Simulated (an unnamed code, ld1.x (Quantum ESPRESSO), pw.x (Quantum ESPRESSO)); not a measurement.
## boron: does the ultrasoft potential hold in the solid?

ld1.x (Quantum ESPRESSO) 7.5 input, shortened:

```
&input
   title='B', zed=5., rel=1, dft='PBESOL', iswitch=3,
   config='[He] 2s1 2p0 3d-2'
 /
 &inputp
   pseudotype=3, tm=.true., lloc=-1, rcloc=2.00,
   nlcc=.true., new_core_ps=.true.,
   which_augfun='PSQ', rmatch_augfun=1.20
 /
5
2S  1  0   1.00   0.00  1.35  1.70  0.0
2S  1  0   0.00   1.00  1.35  1.70  0.0
2P  2  1   0.00   0.00  2.10  2.70  0.0
2P  2  1   0.00  -1.30  2.10  2.70  0.0
3D  3  2  -2.00   0.40  1.50  1.90  0.0
 &test
   configts(1)='2s1 2p0'
 /
```

Atomic tests: cutoffs needed: 6 Ry and 10 Ry (the cutoffs (Ry, on a coarse ladder) from which the occupation-weighted sum of valence levels, in a spherical-Bessel basis at the reference potential, stays within 10 and 1 mRy of its value at 400 Ry); ghost test: no extra level below or beside the all-electron valence levels (s, p, d, f tested) (spherical-Bessel basis up to 400 Ry, 20 bohr box); largest excitation error: -350 meV (all-electron minus pseudo) for 2s0 2p3, out of 7 test configurations.

Crystal test: fcc B in pw.x 7.5, no spin, 18³ k-points, Fermi–Dirac smearing 0.01 Ry, cutoffs 40/400 Ry. The reference is all-electron LAPW (unnamed code) with the same functional, mesh and smearing; V0 and B0 come from Birch–Murnaghan fits to the pressures at five volumes. Errors are pseudo minus all-electron; Δ is the rms difference of the E(V) curves that follow from these fits, minima aligned, over ±6 % about the mean V0. Mesh and smearing are coarse, so the numbers serve the comparison and aren't converged zero-temperature values; the lattice is a test structure that the element need not adopt.

| V (Å³/atom) | P all-electron (GPa) | P pseudo (GPa) |
| --- | --- | --- |
| 5.544 | 15.12 | 211.28 |
| 5.690 | 6.84 | 192.77 |
| 5.836 | -0.51 | 174.24 |
| 5.982 | -7.04 | 159.19 |
| 6.128 | -12.83 | 141.46 |

All-electron: a0 = 2.856 Å (V0 = 5.83 Å³/atom), B0 = 278.7 GPa.

Pseudopotential: converged, but broken (pressure over 100 GPa off). The pressure does not cross zero within the volumes sampled, so no fit is given. The largest radius (2.70 bohr) exceeds half the bond length (1.91 bohr), so the spheres overlap, which is one possible source of error among others. A pressure error of this size marks a broken potential; the numbers have no physical meaning.

Q: At the middle volume, how do free energy and pressure move when the wave cutoff is lowered (ecutrho held at 400 Ry)?

A:

| cutoff (Ry) | shift of F (meV/atom) | shift of P (GPa) |
| --- | --- | --- |
| 18 | +39.5 | +0.72 |
| 24 | +10.4 | -1.17 |
| 32 | +1.4 | +0.12 |

The run at the middle volume (195 k-points, 11 iterations) took about 2.9 s on one core of a shared host (Neoverse-V2, 32 threads, 247 GiB, load 16).
